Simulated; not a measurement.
# Structure optimisation: chromium, omega (AlB2-type)

The calculation used DFT, BLYP, plane waves (420 eV) with PAW, scalar-relativistic. The PAW files were generated under PBE, with cores re-solved for the functional.

k-point mesh 9×9×13, Fermi-Dirac smearing 0.05 eV, starting moments 1.50 ×3 μB. Cell and atoms relax.

Starting structure:

```
Cr
1.0
     4.07706    0.00000    0.00000
    -2.03853    3.53084    0.00000
     0.00000    0.00000    2.49924
Cr
3
Direct
  0.00000 0.00000 0.00000
  0.33333 0.66667 0.50000
  0.66667 0.33333 0.50000
```

Task: The pressure at the start is 5.7 GPa. By how much does the volume change?

Result: From 11.99 to 12.24 Å³ per atom, 2.1 %. The final cell has a = 4.292 Å, c = 2.302 Å (c/a = 0.536).

Task: How much energy does the relaxation gain?

Result: 122.3 meV per atom.

Path of the relaxation (the plane waves are chosen anew near the end, which can shift the energy a little):

| step | E − E(final) (meV/atom) | V (Å³/atom) | P (GPa) | max force (eV/Å) |
| --- | --- | --- | --- | --- |
| 0 | 122.26 | 11.993 | 5.69 | 0.000 |
| 1 | 53.06 | 12.196 | 0.81 | 0.000 |
| 2 | 3.87 | 12.066 | 2.84 | 0.000 |
| 3 | 1.88 | 12.269 | -0.88 | 0.000 |
| 4 | 1.67 | 12.215 | 0.11 | 0.000 |
| 5 | 1.66 | 12.220 | 0.01 | 0.000 |
| 6 | 0.04 | 12.220 | 0.35 | 0.000 |
| 7 | 0.01 | 12.240 | 0.03 | 0.000 |
| 8 | 0.00 | 12.240 | 0.03 | 0.000 |

Task: Which magnetic state does it end in?

Result: non-magnetic.

The BLYP relaxation behind this (3 atoms in its input) needed 71 s of wall time on 2 threads of Arm Neoverse V1. The host was shared, so the time is rough. The program was a development build.
